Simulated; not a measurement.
The calculation used an electronic-structure code, DFT PBE, scalar-relativistic, plane waves, PAW. All cells share a 420 eV cutoff and Γ-centred k meshes spaced at most about 0.3 Å⁻¹ (about 0.25 or finer for metals, 2π included). No spin polarisation.

These are static total energies at zero pressure.

Two relaxed structures of Ta2Si2Ge:

A.

Space group P-6m2 (No. 187). a = 2.963 Å, b = 2.963 Å, c = 11.644 Å, α = 90.00°, β = 90.00°, γ = 120.00°
```csv
atom,site,symmetry,x,y,z
Ta,2g,3m.,0.0000,0.0000,0.2234
Si,2h,3m.,0.3333,0.6667,0.4002
Ge,1a,-6m2,0.0000,0.0000,0.0000
```

B.

Space group P-3m1 (No. 164). a = 3.012 Å, b = 3.012 Å, c = 10.684 Å, α = 90.00°, β = 90.00°, γ = 120.00°
| atom | site | symmetry | x | y | z |
| --- | --- | --- | --- | --- | --- |
| Ta | 2d | 3m. | 0.3333 | 0.6667 | 0.7070 |
| Si | 2c | 3m. | 0.0000 | 0.0000 | 0.1085 |
| Ge | 1b | -3m. | 0.0000 | 0.0000 | 0.5000 |

Task: Which is lower in energy, and by how much?

Result: B is lower, by 234 meV/atom. A has space group P-6m2 (No. 187), 17.7 Å³/atom and no gap on its mesh; B has space group P-3m1 (No. 164), 16.8 Å³/atom and no gap. Counting Ge or Si atoms around Ta (for each partner element, those within 1.25 times its shortest distance or 1.15 times the sum of covalent radii, where it is the nearest in units of that sum or under 1.3), A has Ta 4 and B has Ta 6. A and B both hold Si–Si pairs. The denser one is the lower, and pressure would at first widen the difference. Even the lower one lies +0.04 eV/atom against the reference forms of the elements (uncorrected), so neither is stable at this level. In A, Ta is surrounded by 1 Ge at 2.60 Å, 3 Si at 2.68 Å and 6 Ta at 2.96 Å; Si is surrounded by 1 Si at 2.32 Å, 3 Ta at 2.68 Å and 6 Si at 2.96 Å; Ge has 2 Ta at 2.60 Å and 6 Ge at 2.96 Å. In B, Ta has 3 Si at 2.63 Å, 3 Ge at 2.81 Å and 6 Ta at 3.01 Å; Si is surrounded by 1 Si at 2.32 Å, 3 Ta at 2.63 Å and 6 Si at 3.01 Å; around Ge lie 6 Ta at 2.81 Å and 6 Ge at 3.01 Å. Both come from invented guesses. Shaken at random and relaxed again, B falls into a cell with space group Cm (No. 8), 127 meV/atom lower and the lowest form computed, so it is a saddle point or a shallow minimum.

These runs have no spin–orbit coupling, which can matter for Ta. Cells without such a test can be saddle points. Some candidate types were left out of the draw beforehand, so a known form may be missing.
